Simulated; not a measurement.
NaGaO2 as one 4-atom ordering (R-3m) on the rocksalt lattice, relaxed with r2SCAN. It is trigonal, R-3m (No. 166); a = 2.977 Å, c = 15.946 Å in the conventional setting, 10.20 Å³ an atom. Na is surrounded by 6 O at 2.35 Å; Ga is surrounded by 6 O at 2.02 Å; O is surrounded by 3 Ga at 2.02 Å and 3 Na at 2.35 Å.

```cif
data_structure
_symmetry_space_group_name_H-M 'P 1'
_symmetry_Int_Tables_number 1
_cell_length_a 5.5864
_cell_length_b 5.5864
_cell_length_c 5.5864
_cell_angle_alpha 30.910
_cell_angle_beta 30.910
_cell_angle_gamma 30.910
_cell_volume 40.80
loop_
_atom_site_label
_atom_site_type_symbol
_atom_site_fract_x
_atom_site_fract_y
_atom_site_fract_z
_atom_site_occupancy
Na1 Na 0.00000 0.00000 0.00000 1
Ga1 Ga 0.50000 0.50000 0.50000 1
O1 O 0.23275 0.23275 0.23275 1
O2 O 0.76725 0.76725 0.76725 1
```

The questions ask for values computed with an electronic-structure code on this geometry. Non-magnetic throughout. Whether this structure exists isn't addressed.

(1) Is there a gap with LDA, and of what kind?

(2) How does the gap change from LDA to PBE (10×10×10)?

(3) How does the gap change from LDA to PBE+SOC (10×10×10)?

(4) How does the gap change from LDA to r2SCAN (10×10×10)?

(5) What does G0W0@PBE with 121 empty bands, a screening cutoff of 120 eV and a 6×6×6 mesh give?

(6) How strongly does the crystal screen a field with clamped ions (PBE)?

(7) Relaxed again with PBEsol, is the cell stable at the zone centre, and where do its optical modes lie?

(8) What do these levels agree on?

## Answers

(1) The LDA gap is indirect, 3.25 eV (k = (0.120, 0.297, 0.297) to Γ), below the direct gap of 3.42 eV at Γ.

(2) PBE gives an indirect gap of 3.38 eV, from k = (0.100, 0.300, 0.300) to Γ; the least direct gap is 3.55 eV at Γ. The gap differs by +0.13 eV from LDA's.

(3) The PBE+SOC gap is indirect, 3.38 eV (k = (0.120, 0.297, 0.297) to Γ), below the direct gap of 3.54 eV at Γ. Spin-orbit coupling itself accounts for 0.00 eV. The gap differs by +0.13 eV from LDA's.

(4) With r2SCAN the valence top lies at k = (0.120, 0.297, 0.297) and the conduction bottom at Γ, 4.04 eV higher; the smallest vertical gap, at Γ, is 4.22 eV. The gap differs by +0.79 eV from LDA's.

(5) 5.19 eV (the shift on the mesh added to PBE's least gap). G0W0 moves the gap on the mesh from 3.38 eV (PBE) to 5.18 eV (k = (1/6, 1/3, 1/3) to Γ). Renormalisation factors Z lie between 0.77 and 0.84. G0W0 values are finite-basis, finite-mesh values.

(6) The clamped-ion dielectric constant comes out as 3.77 along x and y, 3.06 along z. Born charges, averaged over directions: Na +1.09, Ga +2.89, O -1.99 e.

(7) All optical modes at Γ are real, from 168 to 554 cm⁻¹ without the longitudinal term; this says nothing of other wave vectors. With the long-range field the highest mode reaches 605 cm⁻¹.

(8) Spin-orbit coupling moves the least or the direct gap by up to 0.01 eV, so it can be left out where a tenth of an eV counts. Among these functionals the gap stays indirect.

Only the levels marked +SOC include spin-orbit coupling.

Where an edge lies off the special points, it is a point of the mesh or the k point where a search put PBE's edge or least direct gap, reused for the other functionals, whose own edges may lie a little apart.

Coordinates of k points refer to the reciprocal vectors of the primitive cell of the runs.

With a shallow d shell on the cation, G0W0 converges slowly in bands and cutoff, so these values are in doubt.

Run times: 10 timed runs behind this took 6.1 s to 11 min of wall time each (median 36 s), on 2 threads of Arm Neoverse N1. Among them: LDA single point (4 atoms), 6.1 s; PBE band structure (4 atoms), 6.5 s; r2SCAN single point (4 atoms), 15 s; r2SCAN relaxation (4 atoms), 33 s; PBE relaxation (4 atoms), 52 s; PBEsol phonon run, 4.3 min. Launch command: `dft run input.yaml --threads 2 --pin off --max-ram 2211MiB --backend cpu --events-out ev --progress --plain --runs-dir out`. This isn't a like-for-like benchmark. The hosts were shared, so the times are rough. The program was a development build.
